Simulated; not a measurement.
All numbers below come from DFT PBE, scalar-relativistic, plane waves, PAW. All cells share a 420 eV cutoff and Γ-centred k meshes spaced about 0.3 Å⁻¹ or finer (0.25 for metals, 2π included). No spin polarisation.

These are static total energies at zero pressure.

Two relaxed structures of SiSn2:

A.

Space group Pnnm (No. 58). a = 6.263 Å, b = 7.312 Å, c = 3.289 Å, α = 90.00°, β = 90.00°, γ = 90.00°
| atom | site | symmetry | x | y | z |
| --- | --- | --- | --- | --- | --- |
| Si | 2a | ..2/m | 0.0000 | 0.0000 | 0.0000 |
| Sn | 4g | ..m | 0.1677 | 0.3530 | 0.0000 |

B.

Space group R-3m:H (No. 166). a = 5.376 Å, b = 5.376 Å, c = 8.671 Å, α = 90.00°, β = 90.00°, γ = 120.00°
| atom | site | symmetry | x | y | z |
| --- | --- | --- | --- | --- | --- |
| Si | 3a | -3m | 0.0000 | 0.0000 | 0.0000 |
| Sn | 6c | 3m | 0.3333 | 0.6667 | 0.9837 |

Task: Which form is favoured at zero pressure, and by what margin per atom?

Result: They are level within the accuracy (under 1 meV/atom apart). A has space group Pnnm (No. 58), 25.1 Å³/atom and no gap on its mesh; B has space group R-3m (No. 166), 24.1 Å³/atom and no gap. Counting Si atoms around Sn (those within 1.25 times the shortest such distance or 1.15 times the sum of covalent radii; a plus sign parts nearer from farther groups), A has Sn 3 and B has Sn 1+3. Even the lower one lies +0.27 eV/atom against the reference forms of the elements (uncorrected), so neither is stable at this level. Both come from trial cells of a structure search, whose lowest cell (P-3m1, 30.7 Å³/atom) lies 155 meV/atom below the lower of the two.

For metals, differences of a few meV/atom aren't resolved. Cells relaxed within their symmetry can be saddle points. Some types were kept out of the candidates beforehand, so the set may lack a known form.

Neither form is favoured: the two arrive at the same energy through different packings. A has the marcasite arrangement, with Sn–Sn pairs and six Sn around each Si, whereas B is an ordered version of the simple hexagonal packing known from compressed silicon. Both spread the four valence electrons per atom over more contacts than two-electron bonds can serve, which fits the missing gap. The much roomier P-3m1 cell, at 30.7 Å³/atom, lies well below both, probably because it allows more nearly tetrahedral sp³ bonding.

Even that cell remains above the elements, in line with the known near-immiscibility of silicon and tin. Their similar electronegativities give little ionic gain to offset the size mismatch and the loss of strong Si–Si bonds. As B is the denser form, modest compression should tip the balance from A towards B, but this doesn't imply that pressure would stabilise the compound against separation into the elements, which also adopt denser forms.

Time and hardware: 3 of the runs behind this (PBE cell relaxation; inputs of 3 to 6 atoms) took 45 s to 2.8 min of wall time each, on one thread of Intel Xeon Platinum 8488C (Sapphire Rapids). Launch command: `dft run input.yaml --threads 1 --pin off --max-ram 2560MiB --backend cpu --events-out ev --progress --plain --runs-dir out`. The hosts were shared with other jobs. The program was a development build.
